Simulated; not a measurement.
B4Sb3As as one 8-atom ordering on the zincblende lattice, 8 atoms and 72 valence electrons in a cell of about 136 Å³, was run 8 times, each time on 4 threads of AMD EPYC 9R45 96-Core Processor (Zen 5), on a shared host.

```tsv
run	k mesh	irreducible k	cutoff (eV)	plane waves	bands	SCF iterations	wall time	peak host memory (GiB)
relaxation, PBE	6×6×6	20	420	2721	44	31	4.7 s	0.56
relaxation, r2SCAN	4×4×4	10	500	3407	44	24	4.4 s	0.74
bands, PBE	6×6×6	20	420	2601	42	7	?	?
single point, r2SCAN	6×6×6	20	500	3407	42	7	2.8 s	0.75
single point, HSE06	4×4×4	10	420	2601	42	16	?	?
single point, PBE+SOC	6×6×6	20	420	2601	84	9	9 s	1.5
field response, r2SCAN	4×4×4	21	500	3407	44	14	?	?
single point, PBE0	4×4×4	10	420	2601	42	17	?	?
```

**Question.** Estimate the missing times and memories.

**Answer.**
```
                   run  wall time  peak host memory (GiB)
    single point, PBE0       39 s                     2.6
   single point, HSE06       39 s                     2.6
field response, r2SCAN       25 s                     1.8
            bands, PBE      2.3 s                     0.6
```

Only the levels marked +SOC include spin-orbit coupling.
